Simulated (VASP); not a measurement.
# BaZrS3 (Pnma) in VASP: single point with PBEsol

Aim: the single point of BaZrS3 with PBEsol.

All numbers are computed with VASP 6.6.1; they aren't measurements. Logs are shortened: lines on timing, memory, paths and dates and some standing lists are left out, and cuts for length are marked.

### Step 1. The cell of the first run

It takes space group Pnma (No. 62, orthorhombic). The conventional cell has a = 7.074 Å, b = 9.917 Å, c = 6.919 Å, α = 90.00°, β = 90.00°, γ = 90.00°. Within 4.1 Å of Ba (site symmetry m) lie 10 S at 3.12 to 4.00 Å and 2 Zr at 4.01 Å. Zr (site symmetry -1) has 6 S at 2.52 to 2.54 Å within 3.3 Å. S (site symmetry m) has 2 Zr at 2.52 Å and 2 Ba at 3.12 to 3.16 Å within 3.3 Å. S (site symmetry 1) has 2 Zr at 2.53 to 2.54 Å and 1 Ba at 3.14 Å within 3.3 Å.

### Step 2. Single point, PBEsol, non-collinear spin, zero start, spin-orbit coupling

INCAR reads:

```
ALGO = Normal
EDIFF = 1E-6
ENCUT = 500
GGA = PS
GGA_COMPAT = F
ISIF = 2
ISMEAR = -1
KPAR = 8
LASPH = T
LCHARG = F
LMAXMIX = 4
LNONCOLLINEAR = T
LORBIT = 11
LORBMOM = T
LREAL = F
LSORBIT = T
LWAVE = F
MAGMOM = 0 0 0 0 0 0 0 0 0 0 0 0 0 0 0 0 0 0 0 0 0 0 0 0 0 0 0 0 0 0 0 0 0 0 0 0 0 0 0 0 0 0 0 0 0 0 0 0 0 0 0 0 0 0 0 0 0 0 0 0
NBANDS = 190
NELM = 200
PREC = Accurate
SIGMA = 0.02
```

KPOINTS reads:

```
k-points
0
Gamma
  4 4 2
```

POSCAR reads:

```
BaZrS3
1.0
    0.0000000000      0.0000000000      6.9193578299
    7.0740255499      0.0000000000      0.0000000000
    0.0000000000      9.9171138335      0.0000000000
Ba Zr S
4 4 12
Direct
    0.0123514755      0.0546637044      0.2500000000
    0.5123514755      0.4453362956      0.7500000000
    0.4876485245      0.5546637044      0.2500000000
    0.9876485245      0.9453362956      0.7500000000
    0.5000000000      0.0000000000      0.0000000000
    0.0000000000      0.5000000000      0.0000000000
    0.0000000000      0.5000000000      0.5000000000
    0.5000000000      0.0000000000      0.5000000000
    0.5655088215      0.9943599522      0.2500000000
    0.0655088215      0.5056400478      0.7500000000
    0.9344911785      0.4943599522      0.2500000000
    0.4344911785      0.0056400478      0.7500000000
    0.7928551729      0.2076831632      0.9657418193
    0.2928551729      0.2923168368      0.0342581807
    0.7071448271      0.7076831632      0.5342581807
    0.2071448271      0.7923168368      0.4657418193
    0.2071448271      0.7923168368      0.0342581807
    0.7071448271      0.7076831632      0.9657418193
    0.2928551729      0.2923168368      0.4657418193
    0.7928551729      0.2076831632      0.5342581807
```

Potentials or basis: VASP PAW PBE potentials, release 64 (Ba_sv, Zr_sv, S).

Run with:

```console
$ cat potpaw_PBE.64/Ba_sv/POTCAR potpaw_PBE.64/Zr_sv/POTCAR potpaw_PBE.64/S/POTCAR > POTCAR
$ mpirun -np 8 vasp_ncl > vasp.out
```

OUTCAR:

```text
EDIFF = 1E-6
   ENCUT = 500
   GGA = PS
   ISIF = 2
   ISMEAR = -1
   LASPH = T
   LNONCOLLINEAR = T
   LORBIT = 11
   LREAL = F
   LSORBIT = T
   NELM = 200
   PREC = Accurate

 ion  position               nearest neighbor table
   1  0.012  0.055  0.250-   9 3.12  16 3.14  17 3.14  11 3.16  14 3.34  19 3.34  13 3.38  20 3.38
                             6 4.01   7 4.01   5 4.20   8 4.20
   2  0.512  0.445  0.750-  10 3.12  15 3.14  18 3.14  12 3.16  13 3.34  20 3.34  19 3.38  14 3.38
                             5 4.01   8 4.01   7 4.20   6 4.20
   3  0.488  0.555  0.250-  11 3.12  14 3.14  19 3.14   9 3.16  17 3.34  16 3.34  18 3.38  15 3.38
                             5 4.01   8 4.01   7 4.20   6 4.20
   4  0.988  0.945  0.750-  12 3.12  13 3.14  20 3.14  10 3.16  18 3.34  15 3.34  16 3.38  17 3.38
                             6 4.01   7 4.01   5 4.20   8 4.20
   5  0.500  0.000  0.000-   9 2.52  12 2.52  13 2.53  17 2.53  14 2.54  18 2.54   2 4.01   3 4.01
                             1 4.20   4 4.20
   6  0.000  0.500  0.000-  10 2.52  11 2.52  14 2.53  18 2.53  17 2.54  13 2.54   1 4.01   4 4.01
                             3 4.20   2 4.20
   7  0.000  0.500  0.500-  10 2.52  11 2.52  15 2.53  19 2.53  16 2.54  20 2.54   1 4.01   4 4.01
                             3 4.20   2 4.20
   8  0.500  0.000  0.500-   9 2.52  12 2.52  16 2.53  20 2.53  19 2.54  15 2.54   2 4.01   3 4.01
                             1 4.20   4 4.20
   9  0.566  0.994  0.250-   5 2.52   8 2.52   1 3.12   3 3.16
  10  0.066  0.506  0.750-   6 2.52   7 2.52   2 3.12   4 3.16
  11  0.934  0.494  0.250-   6 2.52   7 2.52   3 3.12   1 3.16
  12  0.434  0.006  0.750-   5 2.52   8 2.52   4 3.12   2 3.16
  13  0.793  0.208  0.966-   5 2.53   6 2.54   4 3.14   2 3.34   1 3.38
  14  0.293  0.292  0.034-   6 2.53   5 2.54   3 3.14   1 3.34   2 3.38
  15  0.707  0.708  0.534-   7 2.53   8 2.54   2 3.14   4 3.34   3 3.38
  16  0.207  0.792  0.466-   8 2.53   7 2.54   1 3.14   3 3.34   4 3.38
  17  0.207  0.792  0.034-   5 2.53   6 2.54   1 3.14   3 3.34   4 3.38
  18  0.707  0.708  0.966-   6 2.53   5 2.54   2 3.14   4 3.34   3 3.38
  19  0.293  0.292  0.466-   7 2.53   8 2.54   3 3.14   1 3.34   2 3.38
  20  0.793  0.208  0.534-   8 2.53   7 2.54   4 3.14   2 3.34   1 3.38

  LATTYP: Found a simple orthorhombic cell.
 ALAT       =     6.9193578299
 B/A-ratio  =     1.0223529009
 C/A-ratio  =     1.4332419391

  Lattice vectors:

 A1 = (   0.0000000000,   0.0000000000,   6.9193578299)
 A2 = (   7.0740255499,   0.0000000000,   0.0000000000)
 A3 = (   0.0000000000,   9.9171138335,   0.0000000000)

Analysis of symmetry for initial positions (statically):
=====================================================================
 Subroutine PRICEL returns:
 Original cell was already a primitive cell.

 Routine SETGRP: Setting up the symmetry group for a
 simple orthorhombic supercell.

 Subroutine GETGRP returns: Found  8 space group operations
 (whereof  2 operations were pure point group operations)
 out of a pool of  8 trial point group operations.

The static configuration has the point symmetry S_2 .
 The point group associated with its full space group is D_2h.

Analysis of symmetry for dynamics (positions and initial velocities):
=====================================================================
 Subroutine PRICEL returns:
 Original cell was already a primitive cell.

 Routine SETGRP: Setting up the symmetry group for a
 simple orthorhombic supercell.

 Subroutine GETGRP returns: Found  8 space group operations
 (whereof  2 operations were pure point group operations)
 out of a pool of  8 trial point group operations.

The dynamic configuration has the point symmetry S_2 .
 The point group associated with its full space group is D_2h.

Analysis of structural, dynamic, and magnetic symmetry:
=====================================================================
 Subroutine PRICEL returns:
 Original cell was already a primitive cell.

 Routine SETGRP: Setting up the symmetry group for a
 simple orthorhombic supercell.

 Subroutine GETGRP returns: Found  8 space group operations
 (whereof  2 operations were pure point group operations)
 out of a pool of  8 trial point group operations.

[... 3346 lines left out ...]
  Total        1.3764843      1.3952463      1.3478910      0.0000000      0.0000000      0.0000000
  in kB        4.5432238      4.6051497      4.4488488      0.0000000      0.0000000      0.0000000
  external PRESSURE =       4.5324074 kB  Pullay stress =       0.0000000 kB

 VOLUME and BASIS-vectors are now :
 -----------------------------------------------------------------------------
  energy-cutoff  :      500.00
  volume of cell :      485.42
      direct lattice vectors                 reciprocal lattice vectors
     0.000000000  0.000000000  6.919357830     0.000000000  0.000000000  0.144522082
     7.074025550  0.000000000  0.000000000     0.141362226  0.000000000  0.000000000
     0.000000000  9.917113834  0.000000000     0.000000000  0.100835789  0.000000000

 POSITION                                       TOTAL-FORCE (eV/Angst)
 -----------------------------------------------------------------------------------
      0.38669      2.47928      0.08546        -0.014602      0.000000      0.005152
      3.15032      7.43784      3.54514         0.014602      0.000000      0.005152
      3.92371      2.47928      3.37421        -0.014602      0.000000     -0.005152
      6.68733      7.43784      6.83389         0.014602      0.000000     -0.005152
      0.00000      0.00000      3.45968         0.000000      0.000000      0.000000
      3.53701      0.00000      0.00000         0.000000      0.000000      0.000000
[... 12 lines left out ...]
      2.06786      4.61881      2.02637        -0.021585      0.021133     -0.012165
      1.46916      5.29830      5.48605         0.021585     -0.021133     -0.012165
 -----------------------------------------------------------------------------------
    total drift:                               -0.000000      0.000000     -0.000000

  FREE ENERGIE OF THE ION-ELECTRON SYSTEM (eV)
  ---------------------------------------------------
  free  energy   TOTEN  =      -135.9640759579 eV

  energy  without entropy=     -135.9640759579  energy(sigma->0) =     -135.96407596

 orbital moment (x)

 # of ion     p       d       tot
 ----------------------------------------
  1         0.000  -0.000  -0.000
  2         0.000   0.000   0.000
  3         0.000  -0.000  -0.000
  4         0.000  -0.000  -0.000
  5        -0.000   0.000   0.000
  6         0.000  -0.000  -0.000
[... 12 lines left out ...]
 19        -0.000   0.000  -0.000
 20         0.000   0.000   0.000
 ----------------------------------------
            0.000  -0.000  -0.000

 orbital moment (y)

 # of ion     p       d       tot
 ----------------------------------------
  1         0.000   0.000   0.000
  2        -0.000  -0.000  -0.000
  3        -0.000  -0.000  -0.000
  4         0.000   0.000   0.000
  5        -0.000   0.000   0.000
  6         0.000  -0.000  -0.000
[... 12 lines left out ...]
 19         0.000   0.000   0.000
 20        -0.000   0.000  -0.000
 ----------------------------------------
           -0.000  -0.000  -0.000

 orbital moment (z)

 # of ion     p       d       tot
 ----------------------------------------
  1         0.000   0.000   0.000
  2         0.000   0.000   0.000
  3         0.000   0.000   0.000
  4         0.000   0.000   0.000
  5        -0.000  -0.000  -0.000
  6        -0.000  -0.000  -0.000
[... 12 lines left out ...]
 19         0.000   0.000   0.000
 20         0.000   0.000   0.000
 ----------------------------------------
           -0.000   0.000   0.000

 Spin-Orbit-Coupling matrix elements

 Ion:    1  E_soc:     -0.3911274
 l=   1
     0.0000000    -0.0650006    -0.0649835
    -0.0650006     0.0000000    -0.0650167
    -0.0649835    -0.0650167     0.0000000
 l=   2
     0.0000000    -0.0000389     0.0000000    -0.0000391    -0.0001554
    -0.0000389     0.0000000    -0.0001134    -0.0000324    -0.0000339
     0.0000000    -0.0001134     0.0000000    -0.0001162     0.0000000
    -0.0000391    -0.0000324    -0.0001162     0.0000000    -0.0000335
    -0.0001554    -0.0000339     0.0000000    -0.0000335     0.0000000
 l=   3
     0.0000000     0.0000000     0.0000000     0.0000000     0.0000000     0.0000000     0.0000000
     0.0000000     0.0000000     0.0000000     0.0000000     0.0000000     0.0000000     0.0000000
     0.0000000     0.0000000     0.0000000     0.0000000     0.0000000     0.0000000     0.0000000
     0.0000000     0.0000000     0.0000000     0.0000000     0.0000000     0.0000000     0.0000000
[... 369 lines left out ...]
 l=   2
     0.0000000     0.0000000     0.0000000     0.0000000     0.0000000
     0.0000000     0.0000000     0.0000000     0.0000000     0.0000000
     0.0000000     0.0000000     0.0000000     0.0000000     0.0000000
     0.0000000     0.0000000     0.0000000     0.0000000     0.0000000
     0.0000000     0.0000000     0.0000000     0.0000000     0.0000000
 l=   3
     0.0000000     0.0000000     0.0000000     0.0000000     0.0000000     0.0000000     0.0000000
     0.0000000     0.0000000     0.0000000     0.0000000     0.0000000     0.0000000     0.0000000
     0.0000000     0.0000000     0.0000000     0.0000000     0.0000000     0.0000000     0.0000000
     0.0000000     0.0000000     0.0000000     0.0000000     0.0000000     0.0000000     0.0000000
     0.0000000     0.0000000     0.0000000     0.0000000     0.0000000     0.0000000     0.0000000
     0.0000000     0.0000000     0.0000000     0.0000000     0.0000000     0.0000000     0.0000000
     0.0000000     0.0000000     0.0000000     0.0000000     0.0000000     0.0000000     0.0000000

 total charge

# of ion       s       p       d       tot
------------------------------------------
    1        1.998   5.596   0.281   7.875
    2        1.998   5.596   0.281   7.875
    3        1.998   5.596   0.281   7.875
    4        1.998   5.596   0.281   7.875
    5        2.179   6.021   1.468   9.668
    6        2.179   6.021   1.468   9.668
[... 12 lines left out ...]
   19        1.322   2.436   0.000   3.758
   20        1.322   2.436   0.000   3.758
--------------------------------------------------
tot         32.578  75.724   6.995 115.297

 magnetization (x)

# of ion       s       p       d       tot
------------------------------------------
    1       -0.000   0.000   0.000  -0.000
    2       -0.000   0.000   0.000   0.000
    3       -0.000   0.000   0.000   0.000
    4        0.000   0.000   0.000   0.000
    5       -0.000  -0.000  -0.000  -0.000
    6        0.000   0.000   0.000   0.000
[... 12 lines left out ...]
   19       -0.000  -0.000   0.000  -0.000
   20        0.000   0.000   0.000   0.000
--------------------------------------------------
tot          0.000   0.000   0.000   0.000

 magnetization (y)

# of ion       s       p       d       tot
------------------------------------------
    1       -0.000  -0.000  -0.000  -0.000
    2        0.000   0.000   0.000   0.000
    3        0.000   0.000   0.000   0.000
    4       -0.000  -0.000  -0.000  -0.000
    5       -0.000  -0.000   0.000   0.000
    6        0.000   0.000  -0.000  -0.000
[... 12 lines left out ...]
   19       -0.000  -0.000   0.000  -0.000
   20        0.000   0.000   0.000   0.000
--------------------------------------------------
tot          0.000   0.000   0.000   0.000

 magnetization (z)

# of ion       s       p       d       tot
------------------------------------------
    1        0.000   0.000   0.000   0.000
    2        0.000   0.000  -0.000  -0.000
    3        0.000   0.000  -0.000  -0.000
    4        0.000   0.000   0.000   0.000
    5       -0.000  -0.000   0.000  -0.000
    6       -0.000  -0.000   0.000  -0.000
[... 12 lines left out ...]
   19       -0.000  -0.000   0.000  -0.000
   20       -0.000  -0.000   0.000  -0.000
--------------------------------------------------
tot          0.000  -0.000   0.000  -0.000
```

Run time: 12 min. Hardware: 8 MPI ranks of AMD EPYC 9R45 (Zen 5), shared host; peak memory 2.6 GiB.

Results:

* Free energy: -135.9641 eV
* Pressure: 0.5 GPa
* Largest force: 0.041 eV/Å
* Net moment: 0.00 μB per cell
* Valence electrons inside the program's atomic spheres: Ba 7.88; Zr 9.67; S 3.77, 3.76

Forces in eV/Å, atoms in the order of the input:
```
Ba  -0.015  0.000  0.005
Ba   0.015  0.000  0.005
Ba  -0.015  0.000 -0.005
Ba   0.015  0.000 -0.005
Zr   0.000  0.000  0.000
Zr   0.000  0.000  0.000
Zr   0.000  0.000  0.000
Zr   0.000  0.000  0.000
S    0.031  0.000 -0.028
S   -0.031  0.000 -0.028
S    0.031  0.000  0.028
S   -0.031  0.000  0.028
S    0.022  0.021 -0.012
S   -0.022 -0.021 -0.012
S    0.022 -0.021  0.012
S   -0.022  0.021  0.012
S   -0.022 -0.021  0.012
S    0.022  0.021  0.012
S   -0.022  0.021 -0.012
S    0.022 -0.021 -0.012
```

Moments on the atoms (μB; x, y, z):
```
Ba  0.00 0.00 0.00
Ba  0.00 0.00 0.00
Ba  0.00 0.00 0.00
Ba  0.00 0.00 0.00
Zr  0.00 0.00 0.00
Zr  0.00 0.00 0.00
Zr  0.00 0.00 0.00
Zr  0.00 0.00 0.00
S   0.00 0.00 0.00
S   0.00 0.00 0.00
S   0.00 0.00 0.00
S   0.00 0.00 0.00
S   0.00 0.00 0.00
S   0.00 0.00 0.00
S   0.00 0.00 0.00
S   0.00 0.00 0.00
S   0.00 0.00 0.00
S   0.00 0.00 0.00
S   0.00 0.00 0.00
S   0.00 0.00 0.00
```

Caveat: the PAW data sets were made with another functional, which shifts forces and pressure a little.
